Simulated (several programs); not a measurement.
## BaFBr (Janus 1T monolayer) from semi-empirical methods to plane-wave DFT

BaFBr (Janus 1T monolayer), relaxed with r2SCAN in the unnamed code, was computed with several methods. In-plane lattice: a = 4.418 Å, b = 4.418 Å, γ = 120.0°; thickness between the outer nuclei 2.68 Å. Around Ba lie 3 F at 2.68 Å and 3 Br at 3.16 Å; around F lie 3 Ba at 2.68 Å; around Br lie 3 Ba at 3.16 Å. No spin polarisation and no zero-point or thermal motion; the cell was built from a prototype and may be hypothetical.

```
Ba F Br
1.0
     4.41844    0.00000    0.00000
    -2.20922    3.82648    0.00000
     0.00000    0.00000   30.72168
Ba F Br
1 1 1
Direct
  0.00000 0.00000 0.30422
  0.33333 0.66667 0.33095
  0.66667 0.33333 0.24368
```
The sheet repeats along a and b alone.

Gaps and times are for a single point on this cell. Times are rough, from shared hosts (AMD EPYC 9R45 96-Core Processor; Arm Neoverse V2), and each method has its own mesh and cell size. PM6 (MOPAC), PM7 (MOPAC), GFN2-xTB (tblite) treat a cluster of cells at its zone centre, which samples few k points: where these miss a band edge, the gap comes out too large for that reason alone. Gaps from k meshes are read at a limited set of points (mesh, symmetry points, PBE's band edges), so each method's own least gap may be somewhat smaller. xTB and the PM methods were fitted mostly to molecules, and can miss a solid's gap by electronvolts. Minimal bases can be far off for gaps. Times of the plane-wave ladder aren't listed, since it ran on unlike processors and cards. GLLB-SC's gap includes the derivative discontinuity. d marks a direct gap, i an indirect one (no mark: not told apart).

```
                              method              kind  gap (eV)  atoms computed  processor time
                         PM7 (MOPAC)    semi-empirical      6.78         cluster               –
                         PM6 (MOPAC)    semi-empirical      3.54         cluster               –
                   GFN2-xTB (tblite)     tight binding      2.90         cluster               –
                                 LDA         semilocal    4.11 d               3               –
light PBE (260 eV and a coarse mesh)  light plane-wave    4.02 d               3           4.3 s
                                 PBE         semilocal    4.04 d               3               –
              PBE/single zeta (GPAW)       small basis    4.12 d               3               –
                             PBE+SOC         semilocal    3.88 d               3               –
                              r2SCAN         semilocal    4.67 d               3               –
                      GLLB-SC (GPAW)   model potential      9.08               3               –
                                PBE0            hybrid    5.65 d               3               –
                               HSE06            hybrid    5.00 d               3               –
                             r2SCAN0            hybrid    6.02 d               3               –
                             LC-ωPBE            hybrid    8.78 d               3               –
                           HSE06+SOC            hybrid    4.83 d               3               –
```

Against HSE06 (5.00 eV) and with closed or daggered gaps left aside, the nearest gap at the points sampled is that of HSE06+SOC (-0.17 eV) and the farthest that of GLLB-SC (GPAW) (+4.08 eV). HSE06 is only a yardstick of convenience: for gaps this wide it usually falls short of measured ones, so a larger value can be the better one.

Runs without a result: GFN1-xTB (tblite) (single point).

Only the rows marked +SOC include spin-orbit coupling.
